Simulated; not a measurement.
## Structure search: one BP candidate

All numbers below come from an electronic-structure code, DFT PBE+D3(BJ), scalar-relativistic, plane waves, PAW. Cutoff 420 eV, Gaussian smearing, Γ-centred meshes. Cell and atoms relax first on a coarse mesh and then on a converged one. In between, the cell is made exact in the group found at 0.06 Å. The steps can't lower the symmetry of their start. No spin polarisation.

Recipe of this trial structure of BP: sheets of the P type stacked in turn (P3m1, No. 156) (elements of the layers in order: BP (P type), BP (P type)). A sheet's type names the database crystal that the layer was cut from.

```
B P
1.0
     3.29076    0.00000    0.00000
    -1.64538    2.84988    0.00000
     0.00000    0.00000    7.92690
B P
2 2
Direct
  0.66667 0.33333 0.10830
  0.33333 0.66667 0.49432
  0.33333 0.66667 0.00000
  0.00000 0.00000 0.60262
```

Formation energies are uncorrected and refer to the elements' standard structures at the same level. The references include black phosphorus.

Problem. What does it relax into?

Solution. The symmetry goes from P3m1 (No. 156) to P-6m2 (No. 187). The volume per atom shrinks by 16.9 %, from 18.6 to 15.4 Å³. The shortest distance goes from 2.08 Å (B–P) to 1.85 Å (B–P). The energy falls by about 0.83 eV/atom (the start's value is from the coarse mesh). Conventional cell: a = 3.198 Å, c = 6.974 Å. B on its first site has 3 P at 1.85 Å; around B on its second site lie 3 P at 1.85 Å; P on its first site is surrounded by 3 B at 1.85 Å; P on its second site is surrounded by 3 B at 1.85 Å.

```cif
data_structure
_symmetry_space_group_name_H-M 'P 1'
_symmetry_Int_Tables_number 1
_cell_length_a 3.1981
_cell_length_b 3.1981
_cell_length_c 6.9739
_cell_angle_alpha 90.000
_cell_angle_beta 90.000
_cell_angle_gamma 120.000
_cell_volume 61.77
loop_
_atom_site_label
_atom_site_type_symbol
_atom_site_fract_x
_atom_site_fract_y
_atom_site_fract_z
_atom_site_occupancy
B1 B 0.66667 0.33333 0.00000 1
B2 B 0.33333 0.66667 0.50000 1
P1 P 0.33333 0.66667 0.00000 1
P2 P 0.00000 0.00000 0.50000 1
```

Problem. How does it come out in energy, and is it a metal?

Solution.

* Energy over the elements: +0.014 eV/atom
* Gap on the 12×12×6 mesh of the 4-atom cell: 0.57 eV

The formation energy is too near zero to say whether this cell lies below the elements.

The last run used Gaussian smearing of 0.02 eV. Kohn–Sham gaps at this level usually fall short of measured ones. A structure relaxed within its symmetry needn't be a true minimum. In all, the 4 runs took 55 s on 1 thread of Arm Neoverse V1 (shared host).
